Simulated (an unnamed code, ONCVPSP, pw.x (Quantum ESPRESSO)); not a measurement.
## From atom to crystal: ONCV potential for Pa

| Property | Result |
| --- | --- |
| Element | protactinium |
| Generator | ONCVPSP 4.0.1.1 (patched build) |
| Type | optimised norm-conserving Vanderbilt (ONCV) |
| Functional | PBE |
| Relativity | scalar-relativistic |
| Frozen core | [Xe] 4f14 5d10 |
| Valence charge | 13 |
| Reference configuration | 5f2 6s2 6p6 6d1 7s1.5 (charge +0.5) |
| Partial waves | 6s+7s: rc 2.40 bohr, ncon 4, nbas 8, qcut 4.4 1/bohr, 3 projectors, debl 2.4 Ha; 6p: rc 2.55 bohr, ncon 5, nbas 8, qcut 6.2 1/bohr, 2 projectors, debl 3.1 Ha; 6d: rc 4.00 bohr, ncon 3, nbas 8, qcut 3.2 1/bohr, 2 projectors, debl 1.1 Ha; 5f: rc 1.90 bohr, ncon 4, nbas 8, qcut 7.9 1/bohr, 1 projector |
| Local potential | polynomial inside 1.40 bohr (lpopt 5, dvloc0 0 Ha) |
| Core correction | Teter function, fcfact 1.5, rcfact 1.75 |

Atomic tests: cutoffs needed: 28 Ha and 32 Ha (the cutoffs (Ha) at which the residual kinetic energy of the hardest occupied pseudo-wave falls to 1 and 0.1 mHa per electron); ghost test: no bound ghost flagged; GHOST(+) flagged for s at 13.0 eV, d at 13.8 eV, p at 71.3 eV; largest excitation error: +80 meV (all-electron minus pseudo) for 5f1 6s2 6p6 6d1 7s2, out of 4 test configurations.

Crystal test: fcc Pa in pw.x 7.5, no spin, 12³ k-points, Fermi–Dirac smearing 0.01 Ry, cutoffs 75/300 Ry. The reference is all-electron LAPW (unnamed code) with the same functional, mesh and smearing; V0 and B0 come from Birch–Murnaghan fits to the pressures at five volumes. Errors are pseudo minus all-electron; Δ is the rms difference of the E(V) curves that follow from these fits, minima aligned, over ±6 % about the mean V0. Mesh and smearing are coarse, so the numbers serve the comparison and aren't converged zero-temperature values; the lattice is a test structure that the element need not adopt.

```
V (Å³/atom)  P all-electron (GPa)  P pseudo (GPa)
     23.947                  6.09            1.34
     24.577                  3.20           -0.90
     25.207                  0.66           -2.89
     25.837                 -1.58           -4.66
     26.467                 -3.55           -6.22
```

All-electron: a0 = 4.665 Å (V0 = 25.38 Å³/atom), B0 = 92.7 GPa.

Pseudopotential: mean pressure error (GPa): -3.63; a0 (Å): 4.599; a0 error (%): -1.43; B0 error (%): -7.4; Δ (meV/atom): 21.3. The largest radius (4.00 bohr) exceeds half the bond length (3.11 bohr), so the spheres overlap, which is one possible source of error among others. This is a poor potential for the solid. The generator flags a localised state at positive energy (s at 13 eV, d at 14 eV).

Question: At the middle volume, how do free energy and pressure move when the wave cutoff is lowered (ecutrho kept at four times it)?

Answer:

| cutoff (Ry) | shift of F (meV/atom) | shift of P (GPa) |
| --- | --- | --- |
| 34 | +2569.1 | -28.99 |
| 45 | +467.5 | -18.28 |
| 60 | +5.2 | -0.51 |

The run at the middle volume (72 k-points, 11 iterations) took about 31 s on one core of a shared host (Neoverse-V2, 96 threads, 742 GiB, load 40).
